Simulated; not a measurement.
All numbers below come from DFT PBE, scalar-relativistic, plane waves, PAW. All cells share a 420 eV cutoff and Γ-centred k meshes spaced at most about 0.3 Å⁻¹ (about 0.25 or finer for metals, 2π included). Spin is collinear in cells that carry moments; the others ran without spin or lost their moments.

All energies are static (0 K, no zero-point motion).

**Question.** Order these relaxed structures of Sc₆As by energy, lowest first, with the energy over the lowest of them.
A.
(parallel moments up to 0.2 μB)
```cif
data_structure
_symmetry_space_group_name_H-M 'P-3m1'
_symmetry_Int_Tables_number 164
_cell_length_a 3.4793
_cell_length_b 3.4793
_cell_length_c 16.3380
_cell_angle_alpha 90.000
_cell_angle_beta 90.000
_cell_angle_gamma 120.000
_cell_volume 171.28
loop_
_atom_site_label
_atom_site_type_symbol
_atom_site_symmetry_multiplicity
_atom_site_Wyckoff_symbol
_atom_site_fract_x
_atom_site_fract_y
_atom_site_fract_z
_atom_site_occupancy
Sc1 Sc 2 d 0.33333 0.66667 0.42301 1
Sc2 Sc 2 d 0.33333 0.66667 0.10395 1
Sc3 Sc 2 d 0.33333 0.66667 0.73049 1
As1 As 1 a 0.00000 0.00000 0.00000 1
```

B.
(no moments)
```cif
data_structure
_symmetry_space_group_name_H-M 'P-31m'
_symmetry_Int_Tables_number 162
_cell_length_a 5.9757
_cell_length_b 5.9757
_cell_length_c 5.5901
_cell_angle_alpha 90.000
_cell_angle_beta 90.000
_cell_angle_gamma 120.000
_cell_volume 172.87
loop_
_atom_site_label
_atom_site_type_symbol
_atom_site_symmetry_multiplicity
_atom_site_Wyckoff_symbol
_atom_site_fract_x
_atom_site_fract_y
_atom_site_fract_z
_atom_site_occupancy
Sc1 Sc 6 k 0.36501 0.00000 0.25678 1
As1 As 1 a 0.00000 0.00000 0.00000 1
```

C.
(no moments)
```cif
data_structure
_symmetry_space_group_name_H-M 'I4/mcm'
_symmetry_Int_Tables_number 140
_cell_length_a 11.1262
_cell_length_b 11.1262
_cell_length_c 5.2891
_cell_angle_alpha 90.000
_cell_angle_beta 90.000
_cell_angle_gamma 90.000
_cell_volume 654.76
loop_
_atom_site_label
_atom_site_type_symbol
_atom_site_symmetry_multiplicity
_atom_site_Wyckoff_symbol
_atom_site_fract_x
_atom_site_fract_y
_atom_site_fract_z
_atom_site_occupancy
Sc1 Sc 8 h 0.89123 0.39123 0.50000 1
Sc2 Sc 16 k 0.90364 0.79785 0.50000 1
As1 As 4 a 0.00000 0.00000 0.75000 1
```

**Answer.** C (0 meV/atom), A (22 meV/atom), B (51 meV/atom). Forms: C I4/mcm; A P-3m1; B P-31m. Counting Sc atoms around As (those within 1.25 times the shortest such distance or 1.15 times the sum of covalent radii): C has As 8; A has As 6; B has As 6. All come from invented guesses.

The k mesh leaves some 4 meV/atom of noise in the energy of each metallic cell. Another magnetic order may lie lower. Cells relaxed within their symmetry can be saddle points. Some types were kept out of the candidates beforehand, so the set may lack a known form.
